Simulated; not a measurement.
# Si₃N₄ — N-14 nuclear quadrupole resonance

Cell: an entry of the Crystallography Open Database (COD), its atoms then relaxed with PBE in this cell.

Space group P31c (No. 159); a = 7.7910, c = 5.6492 Å, γ = 120.00°.

| site | Wyckoff | site symmetry | x | y | z |
| --- | --- | --- | --- | --- | --- |
| Si1 | 6c | 1 | 0.0824 | 0.5120 | 0.6820 |
| Si7 | 6c | 1 | 0.2535 | 0.1675 | 0.4743 |
| N13 | 2a | 3.. | 0.0000 | 0.0000 | 0.4751 |
| N15 | 2b | 3.. | 0.3333 | 0.6667 | 0.6253 |
| N17 | 6c | 1 | 0.6556 | 0.6101 | 0.4548 |
| N23 | 6c | 1 | 0.3152 | 0.3187 | 0.7208 |

One atom of each set is listed.

All values are calculated (DFT, r2SCAN, plane waves and PAW, scalar-relativistic, 500 eV cutoff, Γ-centred 4×4×5 k-points, Fermi–Dirac smearing 0.02 eV), not measured.

N-14: I = 1, Q = 20.44 mb (year-2017 value). Static lattice, zero field.

Q: At which frequencies do the N-14 NQR lines lie?

A: For I = 1 the lines are ν± = (3/4)|C_Q|(1 ± η/3) and ν₀ = |C_Q|η/2.

```json
{"site": "N13", "atoms": "2", "V_zz (10²¹ V/m²)": "-5.71", "C_Q (MHz)": "-2.82", "η": "0.00", "line frequencies (MHz)": "2.12"}
{"site": "N15", "atoms": "2", "V_zz (10²¹ V/m²)": "-3.83", "C_Q (MHz)": "-1.89", "η": "0.00", "line frequencies (MHz)": "1.42"}
{"site": "N17", "atoms": "6", "V_zz (10²¹ V/m²)": "-4.65", "C_Q (MHz)": "-2.30", "η": "0.12", "line frequencies (MHz)": "0.138, 1.65, 1.79"}
{"site": "N23", "atoms": "6", "V_zz (10²¹ V/m²)": "-4.55", "C_Q (MHz)": "-2.25", "η": "0.12", "line frequencies (MHz)": "0.130, 1.62, 1.75"}
```

An axis of threefold or higher order runs through N13 and N15, so V_zz lies along it and η is zero. At N17 and N23 V_zz stands upright on the plane through its three neighbours (within 4°) in each case.

The database positions were far from equilibrium, so the relaxed structure may not be the compound's real one.

The run took 2.5 min of wall time (2.5 min of CPU time) and 1.2 GiB at its peak, on 1 thread of Arm Neoverse V1 (aarch64; 8 cores open to the job, memory cap 2.5 GiB, no GPU), a shared host with a load of 0.7 a core.
